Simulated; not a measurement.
**Ca₂C: rattling a relaxed structure**

Computed with an electronic-structure code, DFT PBE, scalar-relativistic, plane waves, PAW. Plane waves to 420 eV, a k mesh through Γ of 12×12×4 on the computed 6-atom cell and Gaussian smearing (0.10 eV); no spin polarisation.

The cell below (6 atoms, P6_3/mmc (No. 194)) is relaxed within its symmetry. It is a trial structure, and others of Ca₂C can lie lower.

```
Ca C
1.0
     3.65621    0.00000    0.00000
    -1.82810    3.16637    0.00000
     0.00000    0.00000   13.40898
Ca C
4 2
Direct
  0.33333 0.66667 0.64300
  0.66667 0.33333 0.14300
  0.33333 0.66667 0.85700
  0.66667 0.33333 0.35700
  0.33333 0.66667 0.25000
  0.66667 0.33333 0.75000
```

For the test it was strained at random by about 1.5 %, the atoms were moved at random (σ = 0.05 Å), and all was relaxed without symmetry on a coarse k mesh with 0.1 eV smearing.

The k mesh leaves about 4 meV/atom of noise in metals.

Problem. Is the structure stable against such a distortion?

Solution. It doesn't return. The energy falls by 10 meV/atom on that mesh, the volume changes by -1.0 %, and the end has space group P2_1/m (No. 11) at a loose tolerance. Relaxed again on a k mesh of 12×4×12, the new structure lies 9 meV/atom below the first. Space group Cmcm (No. 63), orthorhombic, a = 3.452 Å, b = 6.651 Å, c = 13.409 Å. Ca is coordinated by 3 C at 2.54–2.57 Å and 1 Ca at 2.87 Å; around C lie 6 Ca at 2.54–2.57 Å.

```
Ca C
1.0
     1.72590   -3.32539    0.00000
     1.72590    3.32539    0.00000
     0.00000    0.00000   13.40879
Ca C
4 2
Direct
  0.65503 0.34497 0.64312
  0.34497 0.65503 0.14312
  0.65503 0.34497 0.85688
  0.34497 0.65503 0.35688
  0.66517 0.33483 0.25000
  0.33483 0.66517 0.75000
```

Cost: 4 runs of about 5.7 core-minutes in all, on Intel Xeon 6975P-C (Granite Rapids) (shared hosts).